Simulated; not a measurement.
**B: one candidate of a structure search**

Aim: relax a trial structure of B and see where it ends.

Computed with an electronic-structure code (DFT PBE, scalar-relativistic, plane waves, PAW, unless a step's input says otherwise).

**1. Starting point**

It takes space group Im-3m (No. 229, cubic). Conventional cell: a = 3.360 Å, b = 3.360 Å, c = 3.360 Å, α = 90.00°, β = 90.00°, γ = 90.00°. Around B (site symmetry 4/mmm) lie 4 B at 1.68 Å.

Coordinates:

```xyz
3
Lattice="-1.6800 1.6800 1.6800 1.6800 -1.6800 1.6800 1.6800 1.6800 -1.6800" Properties=species:S:1:pos:R:3 pbc="T T T"
B     0.0000    1.6800    0.0000
B     0.0000    0.0000    1.6800
B     1.6800    0.0000    0.0000
```

A structure generator made this guess: 4-connected net of one element (Im-3m, No. 229). Lengths come from tabulated atomic sizes and are only a guess.

**2. The guess as it stands, on a coarse mesh**

input.yaml

```yaml
crystal:
  lattice:
    - [-1.68, 1.68, 1.68]
    - [1.68, -1.68, 1.68]
    - [1.68, 1.68, -1.68]
  atoms:
    - { symbol: B, position: [0.5, 0.0, 0.5] }
    - { symbol: B, position: [0.5, 0.5, 0.0] }
    - { symbol: B, position: [0.0, 0.5, 0.5] }
basis:
  ecutwfc: 420
kpoints:
  mp_grid: { grid: [8, 8, 8] }
hamiltonian:
  xc: pbe
scf:
  occupations: { method: gaussian, width: 0.1 }
  lower_state_search: "off"
output:
  forces: true
  stress: true
  eigenvalues: true
```

The run is started by

```sh
$ dft run input.yaml --threads 1 --pin off --max-ram 2560MiB --backend cpu --events-out ev --progress --plain --runs-dir out
```

Standard output:

```text
Warning: RAYON_NUM_THREADS=1 ignored (pool sized by the plan → 1); use --threads N
Engine: dft, aarch64-unknown-linux-gnu
Pseudopotentials: kind: paw
Pseudopotential: B, paw, valence charge 3, recommended cutoff 420 eV (normal), B.paw
Functional definition: PBE
  parameter kappa = 0.804
  parameter beta = 0.06672455060314922
  exchange = pbe_x(kappa = kappa, mu = beta*pi^2/3)
  correlation = pbe_c(beta = beta)
Crystal: 3 atoms, lattice volume = 18.967 Å³
Basis set: ecut = 420 eV, 369 PW (Γ), exchange–correlation on 40×40×40 points (8 copies of the dense FFT grid, shifted against one another)
Bands: 9, of which v1, the nominal top of the filled ones, is band 5 counted from 1 (4 counted from 0)
Symmetry: 48 space group operations
Space group: Im-3m (ITA 229), of the structure as read, at distance tolerance 2.7e-5 Å
k-points: 29 of 512
Non-local potential: B, projectors of the file, l = 0: 2, l = 1: 2, l = 2: 1
PAW form: soft (Blöchl's): semilocal exchange-correlation on the pseudo side does not see the compensation charge
PAW one-centre angular grid: B, 110 points (default); XC on 64 Gauss nodes
Initial density: superposition of atomic densities (neutral atoms: chi_scale 0, normalization atom), corrected by the library's trained network
Initial wavefunctions: pseudopotential atomic-orbital guess
Functional: x = pbe(κ = 0.804, μ = 0.2195149727645171), c = pbe(β = 0.06672455060314922)
SCF iter   1: F=—  HF=-463.972865 eV  |F-HF|=—  |Δ(HF+E_count)|=         —  Δρ=8.26e-3  dr2=1.04e-2  ethr=1.77e-3  ⟨swp⟩=4.6  Hψ=1632  notcnv=0
preconditioner: auto → none  [metal: Δε(μ)=0.078 eV  Ē_g=13.152 eV  σ=0.100 eV  W_gap=0.40  n_scr=0 (ndim 8)  ℏωp=25.6 eV  f_vac=0.000  D(μ)=1.61/eV (n_scr^D=18)]
SCF iter   2: F=—  HF=-463.970149 eV  |F-HF|=—  |Δ(HF+E_count)|=   2.72e-3  Δρ=3.15e-3  dr2=1.28e-3  ethr=1.16e-4  ⟨swp⟩=1.0  Hψ=493  notcnv=0
SCF iter   3: F=—  HF=-463.970055 eV  |F-HF|=—  |Δ(HF+E_count)|=   9.40e-5  Δρ=4.26e-4  dr2=1.57e-5  ethr=1.42e-5  ⟨swp⟩=2.1  Hψ=376  notcnv=0
SCF iter   4: F=—  HF=-463.970076 eV  |F-HF|=—  |Δ(HF+E_count)|=   2.07e-5  Δρ=1.35e-5  dr2=1.80e-8  ethr=1.75e-7  ⟨swp⟩=2.0  Hψ=355  notcnv=0
iter 5 did not close the SCF: its close was put off for the readings that it lacked (scf_convergence_deferred on its scf_iter line)
SCF iter   5: F=-463.970076 eV  HF=-463.970076 eV  |F-HF|=1.26e-10  |Δ(HF+E_count)|=   1.63e-9  Δρ=1.45e-6  dr2=1.34e-10  ethr=2.01e-10  ⟨swp⟩=1.9  Hψ=308  notcnv=0
SCF iter   6: F=-463.970076 eV  HF=-463.970076 eV  |F-HF|=2.27e-13  |Δ(HF+E_count)|=  1.41e-10  Δρ=4.21e-8  dr2=1.47e-13  ethr=1.49e-12  ⟨swp⟩=2.5  Hψ=1017  notcnv=0
SCF 1 converged in 6 iterations: F = -463.970076 eV  dr2 = 1.47e-13
SCF converged after 6 iterations
Free energy (F): -463.970076 eV
Harris-Foulkes:  -463.970076 eV  (|F-HF|=2.27e-13)
Internal energy: -463.962045 eV  (E = F + TS)
E sigma→0 (E₀):  -463.966060 eV
Entropy (-TS):   -0.008031 eV (-2.677 meV/atom)
Fermi energy:    12.072081 eV
--- Per-component energies (eV) ---
  E_band       = 43.766955
  E_kinetic    = 151.745646
  E_local      = -40.736360  (includes V_loc(G=0)·N_el)
  E_nonlocal   = 39.337676
  E_hartree    = 9.584069
  E_xc         = -98.642212
  E_vxc        = -117.342984  (∫ρ·V_xc dr)
  E_paw        = -236.195521  (= ΣΔE_a)
  E_vpaw       = -8.405151  (= ΣTr[D̂ρ^β])
  E_aug_tail   = -0.000008  (compensation charges beyond the density's cutoff)
  E_ewald      = -289.055334
  E_smearing   = -0.008031  (= −TS)
  E_closure    = 0.000000  (closes the sum)
  Σ components = -463.970076   (vs F -463.970076, Δ=0.00e0)
--- Forces (eV/Å), atoms counted from 1 ---
  atom   1  B      0.00000000     0.00000000    -0.00000000
  atom   2  B      0.00000000     0.00000000    -0.00000000
  atom   3  B     -0.00000000    -0.00000000    -0.00000000
  max |Σ_I F_I| component: 8.13e-31 eV/Å
--- Stress (GPa, compression-positive) ---
       51.304936      -0.000000      -0.000000
        0.000000      51.304936      -0.000000
        0.000000      -0.000000      51.304936
  P = ⅓ Tr σ = 51.3049 GPa (513.049 kbar)
--- Band table (eV; the first three rows and the last of 29) ---
  k-point 0: bands = ["-5.1986", "9.2630", "9.2630", "9.2630", "15.9079", "15.9079", "15.9079", "21.2504", "21.2504"]
  k-point 1: bands = ["-4.8744", "8.2675", "8.8496", "9.4533", "14.4191", "15.0296", "15.8944", "21.5865", "21.5893"]
  k-point 2: bands = ["-3.9047", "5.6977", "8.0085", "9.9372", "12.8189", "13.6228", "15.9474", "22.1557", "22.4402"]
  k-point 28: bands = ["3.2669", "3.2669", "3.2669", "6.2309", "6.2309", "11.9864", "20.5745", "20.5745", "20.5745"]
```

Run time: 0.49 s. Hardware: 1 thread of Arm Neoverse V1, shared host; peak memory 0.24 GiB.

Read-out: pressure 51.3 GPa, largest force 0.00 eV/Å, gap on this mesh none (metal). A guess like this is first relaxed loosely on the coarse mesh.

**3. A loose first relaxation**

input.yaml: that of step 2 with these lines changed.

```diff
@@ -22 +22,6 @@
   eigenvalues: true
+relax:
+  adjacent_minimum: "off"
+  f_tol: 0.04
+  max_steps: 70
+  cell: { stress_tol: 0.4 }
```

The run is started by

```sh
$ dft run input.yaml --threads 1 --pin off --max-ram 2560MiB --backend cpu --events-out ev --progress --plain --runs-dir out
```

Standard output:

```text
Warning: RAYON_NUM_THREADS=1 ignored (pool sized by the plan → 1); use --threads N
[... 8 set-up lines as earlier in the session ...]
Crystal: 3 atoms, lattice volume = 18.967 Å³
Basis set: ecut = 420 eV, 369 PW (Γ), exchange–correlation on 40×40×40 points (8 copies of the dense FFT grid, shifted against one another)
Bands: 9, of which v1, the nominal top of the filled ones, is band 5 counted from 1 (4 counted from 0)
[... 2 set-up lines as earlier in the session ...]
k-points: 29 of 512
[... 6 set-up lines as earlier in the session ...]
SCF iter   1: F=—  HF=-463.972865 eV  |F-HF|=—  |Δ(HF+E_count)|=         —  Δρ=8.26e-3  dr2=1.04e-2  ethr=1.77e-3  ⟨swp⟩=4.6  Hψ=1632  notcnv=0
preconditioner: auto → none  [metal: Δε(μ)=0.078 eV  Ē_g=13.152 eV  σ=0.100 eV  W_gap=0.40  n_scr=0 (ndim 8)  ℏωp=25.6 eV  f_vac=0.000  D(μ)=1.61/eV (n_scr^D=18)]
SCF iter   2: F=—  HF=-463.970149 eV  |F-HF|=—  |Δ(HF+E_count)|=   2.72e-3  Δρ=3.15e-3  dr2=1.28e-3  ethr=1.16e-4  ⟨swp⟩=1.0  Hψ=493  notcnv=0
SCF iter   3: F=—  HF=-463.970055 eV  |F-HF|=—  |Δ(HF+E_count)|=   9.40e-5  Δρ=4.26e-4  dr2=1.57e-5  ethr=1.42e-5  ⟨swp⟩=2.1  Hψ=376  notcnv=0
SCF iter   4: F=—  HF=-463.970076 eV  |F-HF|=—  |Δ(HF+E_count)|=   2.07e-5  Δρ=1.35e-5  dr2=1.80e-8  ethr=1.75e-7  ⟨swp⟩=2.0  Hψ=355  notcnv=0
iter 5 did not close the SCF: its close was put off for the readings that it lacked (scf_convergence_deferred on its scf_iter line)
SCF iter   5: F=-463.970076 eV  HF=-463.970076 eV  |F-HF|=1.26e-10  |Δ(HF+E_count)|=   1.63e-9  Δρ=1.45e-6  dr2=1.34e-10  ethr=2.01e-10  ⟨swp⟩=1.9  Hψ=308  notcnv=0
SCF iter   6: F=-463.970076 eV  HF=-463.970076 eV  |F-HF|=2.27e-13  |Δ(HF+E_count)|=  1.41e-10  Δρ=4.21e-8  dr2=1.47e-13  ethr=1.49e-12  ⟨swp⟩=2.5  Hψ=1017  notcnv=0
SCF 1 converged in 6 iterations: F = -463.970076 eV  dr2 = 1.47e-13
relax step   1: F+E_penalty+E_count = -463.97007593 eV  Δ(F+E_penalty+E_count) = +0.000e0 eV  max|allowed force component| = 5.968e-31 eV/Å  Δτ_max = 0.0000 Å  P = +51.305 GPa  Ω = 18.967 Å³  (6 SCF iters, dr2 threshold 1.00e-7 eV, accepted)
Crystal: 3 atoms, lattice volume = 20.823 Å³
Basis set: ecut = 420 eV, 381 PW (Γ), exchange–correlation on 40×40×40 points (8 copies of the dense FFT grid, shifted against one another)
Initial density: handed on by an earlier stage of this run
Initial wavefunctions: those handed on with the density
iter 1 solved again at ethr=5.05e-4 eV; its pass at ethr=3.10e-3 eV (dr2=4.54e-2 eV) is discarded
SCF iter   1: F=—  HF=-464.388198 eV  |F-HF|=—  |Δ(HF+E_count)|=         —  Δρ=1.42e-2  dr2=4.52e-2  ethr=5.05e-4  ⟨swp⟩=1.0  Hψ=2214  notcnv=0
preconditioner: auto → none  [insulator: Δε(μ)=0.110 eV  Ē_g=12.285 eV  σ=0.100 eV  W_gap=0.51  n_scr=0 (ndim 8)  ℏωp=24.4 eV  f_vac=0.000  D(μ)=1.37/eV (n_scr^D=12)  ε∞_Penn≈4.9]
SCF iter   2: F=—  HF=-464.373212 eV  |F-HF|=—  |Δ(HF+E_count)|=   1.50e-2  Δρ=4.70e-3  dr2=4.62e-3  ethr=5.02e-4  ⟨swp⟩=1.2  Hψ=277  notcnv=0
SCF iter   3: F=—  HF=-464.371512 eV  |F-HF|=—  |Δ(HF+E_count)|=   1.70e-3  Δρ=4.70e-4  dr2=1.32e-5  ethr=5.13e-5  ⟨swp⟩=2.1  Hψ=387  notcnv=0
SCF iter   4: F=—  HF=-464.371535 eV  |F-HF|=—  |Δ(HF+E_count)|=   2.32e-5  Δρ=3.30e-5  dr2=2.85e-7  ethr=3.33e-9  ⟨swp⟩=6.7  Hψ=1447  notcnv=0
SCF iter   5: F=-464.371535 eV  HF=-464.371535 eV  |F-HF|=7.87e-10  |Δ(HF+E_count)|=   8.78e-8  Δρ=3.37e-6  dr2=1.67e-9  ethr=3.17e-9  ⟨swp⟩=2.0  Hψ=876  notcnv=0
SCF 2 converged in 5 iterations: F = -464.371535 eV  dr2 = 1.67e-9
relax step   2: F+E_penalty+E_count = -464.37153490 eV  Δ(F+E_penalty+E_count) = -4.015e-1 eV  max|allowed force component| = 7.991e-31 eV/Å  Δτ_max = 0.0000 Å  P = +20.752 GPa  Ω = 20.823 Å³  energy of the carried Pulay correction = -4.939e-3 eV  (5 SCF iters, dr2 threshold 3.00e-7 eV, accepted)
Crystal: 3 atoms, lattice volume = 22.303 Å³
Basis set: ecut = 420 eV, 429 PW (Γ), exchange–correlation on 40×40×40 points (8 copies of the dense FFT grid, shifted against one another)
iter 1 solved again at ethr=2.61e-4 eV; its pass at ethr=3.10e-3 eV (dr2=2.34e-2 eV) is discarded
SCF iter   1: F=—  HF=-464.483961 eV  |F-HF|=—  |Δ(HF+E_count)|=         —  Δρ=9.65e-3  dr2=2.34e-2  ethr=2.61e-4  ⟨swp⟩=1.0  Hψ=2210  notcnv=0
preconditioner: auto → none  [metal: Δε(μ)=0.024 eV  Ē_g=11.696 eV  σ=0.100 eV  W_gap=0.13  n_scr=0 (ndim 8)  ℏωp=23.6 eV  f_vac=0.000  D(μ)=1.32/eV (n_scr^D=12)]
SCF iter   2: F=—  HF=-464.476132 eV  |F-HF|=—  |Δ(HF+E_count)|=   7.83e-3  Δρ=3.23e-3  dr2=2.48e-3  ethr=2.59e-4  ⟨swp⟩=1.2  Hψ=271  notcnv=0
SCF iter   3: F=—  HF=-464.475192 eV  |F-HF|=—  |Δ(HF+E_count)|=   9.40e-4  Δρ=2.89e-4  dr2=6.33e-6  ethr=2.75e-5  ⟨swp⟩=2.1  Hψ=388  notcnv=0
SCF iter   4: F=—  HF=-464.475220 eV  |F-HF|=—  |Δ(HF+E_count)|=   2.82e-5  Δρ=3.88e-5  dr2=4.07e-7  ethr=3.33e-9  ⟨swp⟩=6.3  Hψ=1410  notcnv=0
SCF iter   5: F=-464.475220 eV  HF=-464.475220 eV  |F-HF|=3.67e-10  |Δ(HF+E_count)|=   1.45e-7  Δρ=3.17e-6  dr2=2.77e-9  ethr=3.33e-9  ⟨swp⟩=3.6  Hψ=675  notcnv=0
SCF 3 converged in 5 iterations: F = -464.475220 eV  dr2 = 2.77e-9
relax step   3: F+E_penalty+E_count = -464.47522005 eV  Δ(F+E_penalty+E_count) = -1.037e-1 eV  max|allowed force component| = 6.940e-31 eV/Å  Δτ_max = 0.0000 Å  P = +3.323 GPa  Ω = 22.303 Å³  energy of the carried Pulay correction = -8.563e-3 eV  (5 SCF iters, dr2 threshold 3.00e-7 eV, accepted)
Crystal: 3 atoms, lattice volume = 22.610 Å³
iter 1 solved again at ethr=9.40e-6 eV; its pass at ethr=3.10e-3 eV (dr2=8.46e-4 eV) is discarded
SCF iter   1: F=—  HF=-464.478251 eV  |F-HF|=—  |Δ(HF+E_count)|=         —  Δρ=1.82e-3  dr2=8.46e-4  ethr=9.40e-6  ⟨swp⟩=1.0  Hψ=1947  notcnv=0
preconditioner: auto → none  [metal: Δε(μ)=0.083 eV  Ē_g=11.596 eV  σ=0.100 eV  W_gap=0.41  n_scr=0 (ndim 8)  ℏωp=23.4 eV  f_vac=0.000  D(μ)=1.24/eV (n_scr^D=12)]
SCF iter   2: F=—  HF=-464.477957 eV  |F-HF|=—  |Δ(HF+E_count)|=   2.94e-4  Δρ=6.24e-4  dr2=9.48e-5  ethr=9.40e-6  ⟨swp⟩=1.2  Hψ=271  notcnv=0
SCF iter   3: F=—  HF=-464.477946 eV  |F-HF|=—  |Δ(HF+E_count)|=   1.07e-5  Δρ=4.94e-5  dr2=1.76e-7  ethr=3.33e-9  ⟨swp⟩=4.0  Hψ=1526  notcnv=0
SCF iter   4: F=-464.477947 eV  HF=-464.477947 eV  |F-HF|=4.31e-9  |Δ(HF+E_count)|=   9.83e-8  Δρ=5.62e-6  dr2=9.04e-9  ethr=1.95e-9  ⟨swp⟩=2.0  Hψ=886  notcnv=0
SCF 4 converged in 4 iterations: F = -464.477947 eV  dr2 = 9.04e-9
relax step   4: F+E_penalty+E_count = -464.47794655 eV  Δ(F+E_penalty+E_count) = -2.727e-3 eV  max|allowed force component| = 6.736e-31 eV/Å  Δτ_max = 0.0000 Å  P = +0.309 GPa  Ω = 22.610 Å³  energy of the carried Pulay correction = -9.280e-3 eV  (4 SCF iters, dr2 threshold 3.00e-7 eV, accepted)
Basis set: ecut = 420 eV, 429 PW (Γ), exchange–correlation on 48×48×48 points (8 copies of the dense FFT grid, shifted against one another)
Initial wavefunctions: pseudopotential atomic-orbital guess (no wavefunctions were taken with the density)
iter 1 solved again at ethr=1.74e-7 eV; its pass at ethr=3.10e-3 eV (dr2=1.56e-5 eV) is discarded
SCF iter   1: F=—  HF=-464.494437 eV  |F-HF|=—  |Δ(HF+E_count)|=         —  Δρ=7.25e-4  dr2=1.33e-5  ethr=1.74e-7  ⟨swp⟩=3.0  Hψ=2324  notcnv=0
preconditioner: auto → none  [metal: Δε(μ)=0.085 eV  Ē_g=11.598 eV  σ=0.100 eV  W_gap=0.43  n_scr=0 (ndim 8)  ℏωp=23.4 eV  f_vac=0.000  D(μ)=1.23/eV (n_scr^D=12)]
SCF iter   2: F=—  HF=-464.494492 eV  |F-HF|=—  |Δ(HF+E_count)|=   5.50e-5  Δρ=3.71e-4  dr2=3.38e-6  ethr=1.48e-7  ⟨swp⟩=2.0  Hψ=392  notcnv=0
SCF iter   3: F=—  HF=-464.494511 eV  |F-HF|=—  |Δ(HF+E_count)|=   1.90e-5  Δρ=1.11e-5  dr2=5.70e-9  ethr=3.75e-8  ⟨swp⟩=2.0  Hψ=392  notcnv=0
SCF iter   4: F=—  HF=-464.494511 eV  |F-HF|=—  |Δ(HF+E_count)|=   3.64e-7  Δρ=1.00e-6  dr2=7.07e-11  ethr=2.13e-11  ⟨swp⟩=4.1  Hψ=783  notcnv=0
SCF iter   5: F=-464.494511 eV  HF=-464.494511 eV  |F-HF|=7.39e-13  |Δ(HF+E_count)|=  6.22e-11  Δρ=5.22e-8  dr2=1.16e-13  ethr=1.00e-12  ⟨swp⟩=1.2  Hψ=766  notcnv=0
SCF 5 converged in 5 iterations: F = -464.494511 eV  dr2 = 1.16e-13
relax step   5: F+E_penalty+E_count = -464.49451098 eV  Δ(F+E_penalty+E_count) = -1.656e-2 eV  max|allowed force component| = 5.345e-31 eV/Å  Δτ_max = 0.0000 Å  P = +0.977 GPa  Ω = 22.610 Å³  stress off target by 9.77e-1 GPa  SCF on the basis re-selected at this cell (its energy is not comparable with the rows above)  (5 SCF iters)
basis re-selected at this cell: Δ(F+E_penalty+E_count) = -1.656e-2 eV, ΔP = +0.667 GPa vs the last step (what re-selecting the basis moved, of the pressure what is left beyond the Pulay correction that the steps carried, after the strain that the cell walked since its last selection, with what the two solves' SCF thresholds leave and, on support functions, any second-order correction that the steps lacked; it is no measure of the basis error at this ecutwfc). The dense FFT grid was sized anew with the basis: this SCF ran on 24×24×24 points, the steps before it on 20×20×20, so part of this shift can come from that change (see relax.cell in the input reference). This SCF's stress stands 9.77e-1 GPa from its target on what of the cell is left free (relax.cell.stress_tol is 4.00e-1 GPa) and its largest allowed force component is 5.34e-31 eV/Å (relax.f_tol is 4.00e-2 eV/Å): not within both, so this SCF does not close the relaxation
Crystal: 3 atoms, lattice volume = 22.710 Å³
iter 1 solved again at ethr=9.83e-7 eV; its pass at ethr=3.10e-3 eV (dr2=8.84e-5 eV) is discarded
SCF iter   1: F=—  HF=-464.494670 eV  |F-HF|=—  |Δ(HF+E_count)|=         —  Δρ=5.88e-4  dr2=8.86e-5  ethr=9.83e-7  ⟨swp⟩=1.0  Hψ=1938  notcnv=0
preconditioner: auto → none  [metal: Δε(μ)=0.087 eV  Ē_g=11.560 eV  σ=0.100 eV  W_gap=0.44  n_scr=0 (ndim 8)  ℏωp=23.4 eV  f_vac=0.000  D(μ)=1.23/eV (n_scr^D=12)]
SCF iter   2: F=—  HF=-464.494640 eV  |F-HF|=—  |Δ(HF+E_count)|=   3.02e-5  Δρ=2.03e-4  dr2=1.00e-5  ethr=9.83e-7  ⟨swp⟩=1.2  Hψ=270  notcnv=0
SCF iter   3: F=-464.494636 eV  HF=-464.494636 eV  |F-HF|=9.10e-9  |Δ(HF+E_count)|=   3.96e-6  Δρ=1.60e-5  dr2=1.82e-8  ethr=3.33e-9  ⟨swp⟩=2.6  Hψ=928  notcnv=0
SCF 6 converged in 3 iterations: F = -464.494636 eV  dr2 = 1.82e-8
relax step   6: F+E_penalty+E_count = -464.49463573 eV  Δ(F+E_penalty+E_count) = -1.247e-4 eV  max|allowed force component| = 3.229e-30 eV/Å  Δτ_max = 0.0000 Å  P = +0.040 GPa  Ω = 22.710 Å³  energy of the carried Pulay correction = -1.946e-4 eV  (3 SCF iters, dr2 threshold 3.00e-7 eV, accepted)
iter 1 solved again at ethr=1.22e-8 eV; its pass at ethr=3.10e-3 eV (dr2=1.09e-6 eV) is discarded
SCF iter   1: F=—  HF=-464.494822 eV  |F-HF|=—  |Δ(HF+E_count)|=         —  Δρ=2.40e-5  dr2=2.70e-8  ethr=1.22e-8  ⟨swp⟩=3.0  Hψ=2422  notcnv=0
preconditioner: auto → none  [metal: Δε(μ)=0.088 eV  Ē_g=11.561 eV  σ=0.100 eV  W_gap=0.44  n_scr=0 (ndim 8)  ℏωp=23.4 eV  f_vac=0.000  D(μ)=1.23/eV (n_scr^D=12)]
SCF iter   2: F=—  HF=-464.494823 eV  |F-HF|=—  |Δ(HF+E_count)|=   5.72e-7  Δρ=1.23e-5  dr2=6.83e-9  ethr=3.00e-10  ⟨swp⟩=1.1  Hψ=264  notcnv=0
SCF iter   3: F=-464.494823 eV  HF=-464.494823 eV  |F-HF|=6.71e-12  |Δ(HF+E_count)|=   1.55e-8  Δρ=3.14e-7  dr2=7.53e-12  ethr=2.13e-11  ⟨swp⟩=4.3  Hψ=867  notcnv=0
SCF 7 converged in 3 iterations: F = -464.494823 eV  dr2 = 7.53e-12
relax step   7: F+E_penalty+E_count = -464.49482270 eV  Δ(F+E_penalty+E_count) = -1.870e-4 eV  max|allowed force component| = 2.951e-30 eV/Å  Δτ_max = 0.0000 Å  P = +0.042 GPa  Ω = 22.710 Å³  stress off target by 4.20e-2 GPa  SCF on the basis re-selected at this cell (its energy is not comparable with the rows above)  (3 SCF iters)
basis re-selected at this cell: Δ(F+E_penalty+E_count) = -1.870e-4 eV, ΔP = +0.002 GPa vs the last step (what re-selecting the basis moved, of the pressure what is left beyond the Pulay correction that the steps carried, after the strain that the cell walked since its last selection, with what the two solves' SCF thresholds leave and, on support functions, any second-order correction that the steps lacked; it is no measure of the basis error at this ecutwfc). This SCF's stress stands 4.20e-2 GPa from its target on what of the cell is left free (relax.cell.stress_tol is 4.00e-1 GPa) and its largest allowed force component is 2.95e-30 eV/Å (relax.f_tol is 4.00e-2 eV/Å): within both
SCF converged after 3 iterations
Free energy (F): -464.494823 eV
Harris-Foulkes:  -464.494823 eV  (|F-HF|=6.71e-12)
Internal energy: -464.488679 eV  (E = F + TS)
E sigma→0 (E₀):  -464.491751 eV
Entropy (-TS):   -0.006144 eV (-2.048 meV/atom)
Fermi energy:    9.623919 eV
--- Per-component energies (eV) ---
  E_band       = 28.574395
  E_kinetic    = 138.815253
  E_local      = -49.131533  (includes V_loc(G=0)·N_el)
  E_nonlocal   = 37.579765
  E_hartree    = 10.617039
  E_xc         = -94.591548
  E_vxc        = -112.091025  (∫ρ·V_xc dr)
  E_paw        = -235.569304  (= ΣΔE_a)
  E_vpaw       = -7.832140  (= ΣTr[D̂ρ^β])
  E_aug_tail   = -0.000006  (compensation charges beyond the density's cutoff)
  E_ewald      = -272.208344
  E_smearing   = -0.006144  (= −TS)
  E_closure    = -0.000000  (closes the sum)
  Σ components = -464.494823   (vs F -464.494823, Δ=0.00e0)
--- Forces (eV/Å), atoms counted from 1 ---
  atom   1  B      0.00000000     0.00000000     0.00000000
  atom   2  B      0.00000000    -0.00000000     0.00000000
  atom   3  B      0.00000000    -0.00000000    -0.00000000
  max |Σ_I F_I| component: 8.85e-30 eV/Å
--- Stress (GPa, compression-positive) ---
        0.041990      -0.000000       0.000000
       -0.000000       0.041990      -0.000000
       -0.000000      -0.000000       0.041990
  P = ⅓ Tr σ = 0.0420 GPa (0.420 kbar)
--- Band table (eV; the first three rows and the last of 29) ---
  k-point 0: bands = ["-5.8932", "7.1732", "7.1732", "7.1732", "13.1212", "13.1212", "13.1212", "16.3021", "16.3021"]
  k-point 1: bands = ["-5.6006", "6.2350", "6.8401", "7.2978", "11.8673", "12.4369", "12.9787", "16.8086", "16.8293"]
  k-point 2: bands = ["-4.7271", "3.9070", "6.1502", "7.5908", "10.4374", "11.2833", "12.8930", "17.6295", "18.0039"]
  k-point 28: bands = ["2.1344", "2.1344", "2.1344", "3.6527", "3.6527", "9.7420", "16.9548", "16.9548", "16.9548"]
--- Relaxed structure (5 steps of the walk, 5 accepted, 2 SCFs on fresh bases) ---
  F+E_penalty+E_count = -464.49482270 eV   max|allowed force component| = 2.951e-30 eV/Å   (the final SCF, on the basis selected at the relaxed cell)
  cell:  # Å, volume = 22.7105 Å³
    - [-1.7839752935388042, 1.7839752935388042, 1.7839752935388042]
    - [1.7839752935388042, -1.7839752935388042, 1.7839752935388042]
    - [1.7839752935388042, 1.7839752935388042, -1.7839752935388042]
  atoms:
    - { symbol: B, position: [0.49999999999999994, 8.229477764049133e-35, 0.49999999999999994] }
    - { symbol: B, position: [0.49999999999999994, 0.49999999999999994, -8.319342535287098e-35] }
    - { symbol: B, position: [-6.115073259270628e-35, 0.49999999999999994, 0.49999999999999994] }
```

It took 3.6 s on 1 thread of Arm Neoverse V1, shared host; peak memory 0.26 GiB.

Relaxation path:

```
step  E - E(step 1) (eV/cell)  largest force component (eV/Å)  pressure (GPa)  volume (Å³)
   1                   0.0000                          0.0000           51.30        18.97
   2                  -0.4015                          0.0000           20.75        20.82
   3                  -0.5051                          0.0000            3.32        22.30
   4                  -0.5079                          0.0000            0.31        22.61
   5                  -0.5244                          0.0000            0.98        22.61
   6                  -0.5246                          0.0000            0.04        22.71
   7                  -0.5247                          0.0000            0.04        22.71
```

Step 1 is the start. Steps 5, 7 each repeat the geometry before them on a plane-wave basis chosen anew, so the energy can jump there without any move.

Lengths and angles in the start's conventional setting:

|  | before | after | change |
| --- | --- | --- | --- |
| a (Å) | 3.360 | 3.568 | +6.2 % |
| b (Å) | 3.360 | 3.568 | +6.2 % |
| c (Å) | 3.360 | 3.568 | +6.2 % |
| volume (Å³/atom) | 6.32 | 7.57 | +19.7 % |
| shortest distance (Å) | 1.680 | 1.784 | +6.2 % |
| space group (0.01 Å) | Im-3m | Im-3m | same |

Forces and stress were held to the start's 48 operations: a distortion of lower symmetry was not tested.

[end of part 1 of 2]
